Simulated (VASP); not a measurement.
# GeSe2: density of states with PBE

The system is GeSe2.

```xyz
3
Lattice="3.6298 0.0000 0.0000 -1.8149 3.1435 0.0000 0.0000 0.0000 6.8674" Properties=species:S:1:pos:R:3 pbc="T T T"
Ge   -1.8149    3.1435    0.0000
Se    1.8149    1.0478    5.3465
Se    0.0000    2.0957    1.5209
```

The cell was built by a generator and needn't be a form met in nature.

| Property | Result |
| --- | --- |
| Program | VASP 6.6.1 |
| Task | density of states |
| Functional | PBE |
| Potentials or basis | VASP PAW PBE potentials, release 64 (Ge_d, Se) |
| Cutoff | 520 eV |
| k mesh | 11 × 11 × 6 |
| Occupations | gaussian, width 0.1 eV |
| Spin | no spin polarisation |
| k mesh for the DOS | 17 × 17 × 9 |
| Occupations for the DOS | tetrahedron |
| Further INCAR settings | ALGO = Fast; EDIFF = 1e-06 |

| Property | Result |
| --- | --- |
| Valence electrons inside the program's atomic spheres | Ge 12.18; Se 3.80 |

Levels at points of the mesh, in eV from the Fermi level:
| k point | band 10 | band 11 | band 12 | band 13 | band 14 | band 15 | band 16 | band 17 |
| --- | --- | --- | --- | --- | --- | --- | --- | --- |
| (0.00, 0.00, 0.00) | -0.54 | -0.54 | -0.12 | -0.12 | 0.77 | 3.26 | 4.13 | 4.13 |

States per cell in windows of 1 eV (zero at the Fermi level; states under -8 eV left out):
| from (eV) | total | Se2_p | Se3_p | Ge1_p | Ge1_s | Se2_s | Se3_s |
| --- | --- | --- | --- | --- | --- | --- | --- |
| -8.0 | 0.76 | 0.04 | 0.04 | 0.00 | 0.33 | 0.06 | 0.06 |
| -7.0 | 0.55 | 0.03 | 0.03 | 0.00 | 0.19 | 0.06 | 0.06 |
| -6.0 | 0.16 | 0.02 | 0.02 | 0.02 | 0.00 | 0.00 | 0.00 |
| -5.0 | 1.35 | 0.21 | 0.21 | 0.20 | 0.00 | 0.01 | 0.01 |
| -4.0 | 1.62 | 0.28 | 0.28 | 0.24 | 0.01 | 0.02 | 0.02 |
| -3.0 | 1.97 | 0.37 | 0.37 | 0.28 | 0.01 | 0.02 | 0.02 |
| -2.0 | 2.39 | 0.57 | 0.57 | 0.14 | 0.02 | 0.01 | 0.01 |
| -1.0 | 2.53 | 0.71 | 0.71 | 0.04 | 0.01 | 0.00 | 0.00 |
| 0.0 | 0.66 | 0.12 | 0.12 | 0.01 | 0.12 | 0.00 | 0.00 |
| 1.0 | 1.33 | 0.28 | 0.28 | 0.02 | 0.25 | 0.01 | 0.01 |
| 2.0 | 0.02 | 0.01 | 0.01 | 0.00 | 0.01 | 0.00 | 0.00 |
| 3.0 | 0.36 | 0.02 | 0.02 | 0.10 | 0.00 | 0.02 | 0.02 |
| 4.0 | 2.62 | 0.19 | 0.19 | 0.72 | 0.01 | 0.05 | 0.05 |
| 5.0 | 2.73 | 0.25 | 0.25 | 0.70 | 0.00 | 0.03 | 0.03 |
| 6.0 | 0.28 | 0.03 | 0.03 | 0.07 | 0.00 | 0.00 | 0.00 |
| 7.0 | 0.00 | 0.00 | 0.00 | 0.00 | 0.00 | 0.00 | 0.00 |

Wall time 40 s on 4 MPI ranks on Intel(R) Xeon(R) 6975P-C (Granite Rapids) (shared host), peak memory 0.45 GiB a rank.
